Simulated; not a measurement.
The calculation used an electronic-structure code, DFT PBE, scalar-relativistic, plane waves, PAW. All cells share a 420 eV cutoff and Γ-centred k meshes spaced at most about 0.3 Å⁻¹ (about 0.25 or finer for metals, 2π included). No spin polarisation.

All energies are static (0 K, no zero-point motion).

Compare these two cells of Cs2Cd, each relaxed at this level.

A.

```xyz
6
Lattice="5.3272 0.0000 0.0000 -2.6636 4.6135 0.0000 0.0000 0.0000 19.0878" Properties=species:S:1:pos:R:3 pbc="T T T"
Cs    0.0000    3.0757   11.7687
Cs    2.6636    1.5378    2.2248
Cs    0.0000    3.0757   16.8630
Cs    2.6636    1.5378    7.3191
Cd    0.0000    3.0757    4.7719
Cd    2.6636    1.5378   14.3158
```

B.

```xyz
3
Lattice="0.0000 4.7836 4.7836 4.7836 0.0000 4.7836 4.7836 4.7836 0.0000" Properties=species:S:1:pos:R:3 pbc="T T T"
Cs    2.3918    2.3918    2.3918
Cs    7.1754    7.1754    7.1754
Cd    4.7836    4.7836    4.7836
```

Question: Which is lower in energy, and by how much?

Answer: B is lower, by 41 meV/atom. A has the 2H molybdenite type, space group P6_3/mmc (No. 194), 78.2 Å³/atom and no gap on its mesh; B has the fluorite type, space group Fm-3m (No. 225), 73.0 Å³/atom and no gap. Counting all near atoms (those within 1.25 times the shortest distance at each site; a plus sign parts nearer from farther groups), A has Cs 3, Cd 6 and B has Cs 4+6, Cd 8. The denser one is the lower, and pressure would at first widen the difference. Both come from invented guesses. Checks on B: no imaginary mode at Γ (other wave vectors untested).

Cells relaxed within their symmetry can be saddle points.
